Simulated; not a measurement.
**CaSnO3 (cubic perovskite): zone-centre phonons and dielectric response**

Perturbation theory with PBEsol on the PBEsol cell, ground state and force constants on a 6×6×6 mesh. Spin-unpolarised throughout. Whether this structure exists isn't addressed.

It is cubic, Pm-3m (No. 221); conventional cell a = 4.019 Å, 12.99 Å³ an atom. Around Ca lie 12 O at 2.84 Å; around Sn lie 6 O at 2.01 Å; around O lie 2 Sn at 2.01 Å and 4 Ca at 2.84 Å.

Space group Pm-3m (No. 221). a = 4.019 Å, b = 4.019 Å, c = 4.019 Å, α = 90.00°, β = 90.00°, γ = 90.00°
```
atom  site  symmetry       x       y       z
  Ca    1a      m-3m  0.0000  0.0000  0.0000
  Sn    1b      m-3m  0.5000  0.5000  0.5000
   O    3c    4/mm.m  0.5000  0.5000  0.0000
```

Optical modes without the longitudinal term (negative means imaginary):

| ω (cm⁻¹) | degeneracy | IR intensity, summed over the level ((D/Å)²/amu) |
| --- | --- | --- |
| -143 | 3 | 40.40 |
| 38 | 3 | 0.00 |
| 224 | 3 | 11.16 |
| 739 | 3 | 42.93 |

One optical level at Γ is imaginary (143i cm⁻¹, printed negative), so this structure is unstable at this level. The program warns that the force constants, and all that is formed from them, aren't settled on this k mesh. Of the real levels 2 are infrared active, the strongest at 739 cm⁻¹.

ε∞: 4.23 in all directions. Born charges, averaged over directions: Ca +2.62, Sn +4.15, O -2.26 e.

For comparison, on the r2SCAN cell the mean ε∞ is 3.79 with r2SCAN (ground state on 6×6×6; least gap 2.60 eV), 4.17 with PBE (ground state on 6×6×6; least gap 1.85 eV).

Spin-orbit coupling is left out, which matters wherever the heavy atoms make up the band edges.

Run times: 8 timed runs behind this took 1.6 to 39 s of wall time each (median 5.1 s), on 2 threads of AMD EPYC 7R13 (Zen 3). Among them: PBE band structure (5 atoms), 1.6 s; r2SCAN single point (5 atoms), 2.3 s; PBEsol relaxation (5 atoms), 4 s; PBE relaxation (5 atoms), 4.2 s; r2SCAN relaxation (5 atoms), 6 s; PBEsol phonon run, 39 s. The times give a sense of scale, and aren't a controlled comparison. The hosts were shared, and the program was a development build.
